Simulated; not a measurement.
**Structure optimisation: chromium, A15**

The calculation used DFT, r2SCAN, plane waves (500 eV) with PAW, scalar-relativistic. The PAW files were generated under PBE, with cores re-solved for the functional.

k-point mesh 6×6×6, Fermi-Dirac smearing 0.1 eV, no spin polarisation. Cell and atoms relax.

Starting structure:

```cif
data_structure
_symmetry_space_group_name_H-M 'P 1'
_symmetry_Int_Tables_number 1
_cell_length_a 4.5779
_cell_length_b 4.5779
_cell_length_c 4.5779
_cell_angle_alpha 90.000
_cell_angle_beta 90.000
_cell_angle_gamma 90.000
_cell_volume 95.94
loop_
_atom_site_label
_atom_site_type_symbol
_atom_site_fract_x
_atom_site_fract_y
_atom_site_fract_z
_atom_site_occupancy
Cr1 Cr 0.00000 0.00000 0.00000 1
Cr2 Cr 0.50000 0.50000 0.50000 1
Cr3 Cr 0.25000 0.00000 0.50000 1
Cr4 Cr 0.75000 0.00000 0.50000 1
Cr5 Cr 0.50000 0.25000 0.00000 1
Cr6 Cr 0.50000 0.75000 0.00000 1
Cr7 Cr 0.00000 0.50000 0.25000 1
Cr8 Cr 0.00000 0.50000 0.75000 1
```

Task: The pressure at the start is -11.2 GPa. By how much does the volume change?

Result: From 11.99 to 11.47 Å³ per atom, -4.4 %. The final cell has a = 4.510 Å.

Task: How much energy does the relaxation gain?

Result: 19.1 meV per atom.

Spin polarisation is off here; a magnetic state may lie lower.

Run time: the r2SCAN relaxation behind this (8 atoms in its input) took 1.9 min of wall time on 2 threads (processor not recorded). The program was a development build.
